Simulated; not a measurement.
IrS: convergence with smearing width

Input of the first run (smearing width 0.3 eV); the others differ in this setting and in those tied to it:

The input input.yaml:

```yaml
crystal:
  lattice:
    - [3.48969865, 0.0, 0.0]
    - [-1.74484932, 3.02216768, 0.0]
    - [0.0, 0.0, 4.34568737]
  atoms:
    - { symbol: Ir, position: [-0.007342, -0.013675, 0.498343] }
    - { symbol: S, position: [0.664717, 0.32953, 0.002247] }
hamiltonian:
  xc: pbe
  pseudopotentials: { kind: nc }
kpoints:
  mp_grid: { grid: [6, 6, 5] }
scf:
  occupations: { method: gaussian, width: 0.3 }
output:
  forces: true
  stress: true
  eigenvalues: true
```

Potentials or basis: NC with PseudoDojo standard (PBE files).

Run with:

```sh
$ dft run input.yaml --threads 2 --pin off --max-ram 5632MiB --backend cpu --events-out ev --progress --plain --runs-dir out
```

The cell isn't the ideal one: atoms moved at random, drawn with an rms of 0.05 Å.

The cell was built by a generator and needn't be a form met in nature.

Hardware: 2 threads of Intel(R) Xeon(R) Platinum 8259CL CPU @ 2.50GHz (Skylake/Cascade Lake), with other jobs on the host.

Problem. The values tried are 0.3 eV, 0.2 eV, 0.15 eV, 0.1 eV, 0.05 eV, 0.025 eV, 0.01 eV, 0.005 eV, loosest first. From which on does the energy stay within 1 meV/atom of the tightest run that finished?

Solution. From 0.05 eV on.

```tsv
smearing width	energy less the tightest run, at zero smearing (meV/atom)	pressure (GPa)	largest force (eV/Å)	SCF cycles	CPU time (s)	peak memory (GiB)
0.3 eV	-5.73	-27.46	0.146	8	17	0.45
0.2 eV	-4.92	-27.67	0.149	8	17	0.44
0.15 eV	-3.86	-27.73	0.153	8	17	0.45
0.1 eV	-2.30	-27.76	0.161	9	17	0.44
0.05 eV	-0.69	-27.77	0.174	10	17	0.44
0.025 eV	-0.18	-27.77	0.178	9	18	0.45
0.01 eV	-0.01	-27.77	0.178	13	24	0.44
0.005 eV	0.00	-27.78	0.180	13	24	0.45
```

Against the tightest run, the pressure stays within 0.1 GPa from 0.15 eV on; the largest force stays within 0.005 eV/Å from 0.025 eV on. Narrower smearing needs a denser k mesh, so at a fixed mesh the narrowest width isn't the most accurate. The tightest run that finished is the yardstick and may itself not be fully converged.

The run has no spin-orbit coupling, so splittings on Ir are missing.
